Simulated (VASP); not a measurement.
Crystal: Cd2SeS.

```xyz
4
Lattice="4.0600 0.0000 0.0000 0.0000 4.0600 0.0000 0.0000 0.0000 5.7417" Properties=species:S:1:pos:R:3 pbc="T T T"
S     0.0000    0.0000    0.0000
Cd    0.0000    2.0300    4.3063
Cd    2.0300    0.0000    1.4354
Se    2.0300    2.0300    2.8709
```

The cell was built by a generator and needn't be a form met in nature.

| Property | Result |
| --- | --- |
| Program | VASP 6.6.1 |
| Task | relaxation of cell and atoms |
| Functional | PBE |
| Potentials or basis | VASP PAW PBE potentials, release 64 (S, Cd, Se) |
| Cutoff | 600 eV |
| k mesh | 6 × 6 × 4 |
| Occupations | fermi-dirac, width 0.02 eV |
| Spin | no spin polarisation |

At the start: pressure 12.4 GPa; volume 23.66 Å³/atom.

Question: How do energy, volume and symmetry change on relaxing?

Answer: Over 11 steps the energy falls by 154.9 meV/atom and the volume is 27.97 Å³/atom (+18.2 %); space group P-4m2 (No. 115, to 0.05 Å).

The path:
```tsv
step	energy change (eV)	largest force (eV/Å)	pressure (GPa)	volume (Å³)
1	0.0000	0.8849	12.35	94.65
2	-0.5003	0.1548	-3.38	121.90
3	-0.6062	0.3199	-0.10	112.30
4	-0.6062	0.3118	-0.25	112.67
5	-0.6141	0.1970	-0.18	112.42
6	-0.6193	0.0479	-0.09	112.09
7	-0.6196	0.0063	-0.04	111.98
8	-0.6196	0.0059	-0.03	111.99
9	-0.6196	0.0059	-0.01	111.89
10	-0.6196	0.0061	0.01	111.88
11	-0.6196	0.0049	0.02	111.88
```

Final structure:
```
CELL_PARAMETERS angstrom
4.29305 0.00000 0.00000
0.00000 4.29305 0.00000
0.00000 0.00000 6.07071
ATOMIC_POSITIONS crystal
S 0.00000 0.00000 0.00000
Cd 0.00000 0.50000 0.76183
Cd 0.50000 0.00000 0.23817
Se 0.50000 0.50000 0.50000
```

Caveat: the volume moved by over 15 % at a fixed basis, so the end points are rough.

Time and hardware: the PBE cell relaxation behind this (4 atoms in its input) took 2.6 min of wall time on one MPI rank of Intel Xeon 6975P-C (Granite Rapids). Command: `mpirun -np 1 vasp_std > vasp.out`. The host was shared with other jobs.
